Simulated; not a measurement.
**Energy ranking of GaC structures**

Computed with an electronic-structure code, DFT PBE, scalar-relativistic, plane waves, PAW. All cells share a 420 eV cutoff and Γ-centred k meshes spaced at most about 0.3 Å⁻¹ (about 0.25 or finer for metals, 2π included). No spin polarisation.

Energies over the elements count from the elements' standard structures at the same level, with no fitted energy shifts.

These are static total energies at zero pressure. Only the structures computed here compete, so a lower one can exist. In Fm-3m, P-6m2, Pm-3m an odd number of electrons in the primitive cell allows no gap without spin; a larger cell or a magnetic state could open one. The reference form of C is held partly by dispersion forces, which this level lacks.

Invented guesses were relaxed alike, and ends that match in structure were merged. ΔE counts from the first row. Coordination counts C atoms around Ga (those within 1.25 times the shortest such distance or 1.15 times the sum of covalent radii, 1.27 where that leaves under three; a plus sign parts nearer from farther groups; the shortest distance is added where it exceeds 1.18 times the sum of covalent radii; a slash parts the counts of unlike sites). The ends were matched against large subsets of the Crystallography Open Database and the Materials Project, so a missing match doesn't prove that a structure is unreported.

```
#                            reached from               type and space group  atoms  Å³/atom     coordination  ΔE (meV/atom)  gap on mesh (eV)  in databases
1                  wurtzite type (P6_3mc)         wurtzite, P6_3mc (No. 186)      4     12.9             Ga 4              0              0.00      no match
2  BeAu type (P2_13), changed on relaxing         rock salt, Fm-3m (No. 225)      2     10.6             Ga 6            224              0.00      no match
3   close-packed metal layers stacked AAA                    P-6m2 (No. 187)      6     14.1         Ga 2/1+3            678              0.00      no match
4           caesium chloride type (Pm-3m)  caesium chloride, Pm-3m (No. 221)      2     11.1  Ga 8 from 2.4 Å            940              0.00      no match
```

The lowest: Space group P6_3mc (No. 186), hexagonal, a = 3.258 Å, c = 5.615 Å. Ga has 4 C at 2.00–2.05 Å; C is surrounded by 4 Ga at 2.00–2.05 Å. Its energy over the elements is +1.00 eV/atom. A positive value: parting into the elements would lower its energy. An observed structure of this formula, if there is one, may be missing.

```xyz
4
Lattice="3.2585 0.0000 0.0000 -1.6292 2.8219 0.0000 0.0000 0.0000 5.6152" Properties=species:S:1:pos:R:3 pbc="T T T"
Ga    0.0000    1.8813    0.0727
Ga    1.6292    0.9406    2.8803
C     0.0000    1.8813    2.0729
C     1.6292    0.9406    4.8805
```

The second: Space group Fm-3m (No. 225), cubic, a = 4.396 Å. Around Ga lie 6 C at 2.20 Å; C has 6 Ga at 2.20 Å. Counting C atoms around Ga, the first has Ga 4 and the second has Ga 6. Cells relaxed within their symmetry can be saddle points.

```
Ga C
1.0
     0.00000    2.19806    2.19806
     2.19806    0.00000    2.19806
     2.19806    2.19806    0.00000
Ga C
1 1
Direct
  0.50000 0.50000 0.50000
  0.00000 0.00000 0.00000
```

Some types were kept out of the candidates beforehand, so the set may lack a known form.
